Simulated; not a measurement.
Method: DFT PBE, scalar-relativistic, plane waves, PAW. Settings: cutoff 420 eV, Γ-centred meshes spaced at most about 0.3 Å⁻¹, and about 0.25 Å⁻¹ or finer for metals (2π included), Gaussian smearing. No spin polarisation.

Temperature and zero-point effects are left out.

Compare these two cells of Sc2As3Se3, each relaxed at this level.

A.

```
CELL_PARAMETERS angstrom
3.64696 0.00000 0.00000
0.00000 3.75511 0.00000
0.00000 0.00000 15.51998
ATOMIC_POSITIONS crystal
Sc 0.00000 0.00000 0.35232
Sc 0.00000 0.00000 0.64768
As 0.00000 0.50000 0.00000
As 0.50000 0.00000 0.50000
As 0.50000 0.00000 0.00000
Se 0.50000 0.50000 0.28994
Se 0.50000 0.50000 0.71006
Se 0.00000 0.50000 0.50000
```

B.

```
CELL_PARAMETERS angstrom
3.70885 0.00000 0.00000
0.00000 3.70885 0.00000
0.00000 0.00000 15.31980
ATOMIC_POSITIONS crystal
Sc 0.50000 0.00000 0.85477
Sc 0.00000 0.50000 0.14523
As 0.00000 0.00000 0.50000
As 0.00000 0.00000 0.00000
As 0.50000 0.50000 0.50000
Se 0.00000 0.50000 0.78994
Se 0.50000 0.00000 0.21006
Se 0.50000 0.50000 0.00000
```

Question: Which would you expect to be lower, and how large is the difference?

Answer: B is lower, by 20 meV/atom. A has space group Pmmm (No. 47), 26.6 Å³/atom and no gap on its mesh; B has space group P-4m2 (No. 115), 26.3 Å³/atom and no gap. A holds As–As nets (shortest 2.62 Å); in B the shortest As–As distance is 2.62 Å, near bonding range too. In A, Sc is surrounded by 4 Se at 2.79 Å, 2 As at 2.93 Å and 2 Se at 2.96 Å; As on its first site has 4 As at 2.62 Å; around Se on a site of symmetry mm2 lie 4 Sc at 2.79 Å; 3 more sites not described. In B, Sc has 6 Se at 2.80–2.90 Å and 2 As at 2.90 Å; around As on its first site lie 4 As at 2.62 Å; around Se on a site of symmetry 2mm lie 4 Sc at 2.80 Å; 3 more sites not described. Both come from invented guesses. The lowest form computed isn't among them: it has space group R-3m (No. 166), 24.7 Å³/atom and lies 78 meV/atom below the best shown.

The k mesh leaves some 4 meV/atom of noise in the energy of each metallic cell. No dispersion correction is applied, so the spacing and binding between layers, chains or molecules are poorly described (Pmmm, P-4m2), and this can change margins and order among such cells. In Pmmm, P-4m2 an odd number of electrons in the primitive cell allows no gap without spin; a larger cell or a magnetic state could open one. A magnetic state wasn't ruled out in cells without spin, among them Pmmm, P-4m2. Cells relaxed within their symmetry can be saddle points. Some types were kept out of the candidates beforehand, so the set may lack a known form.
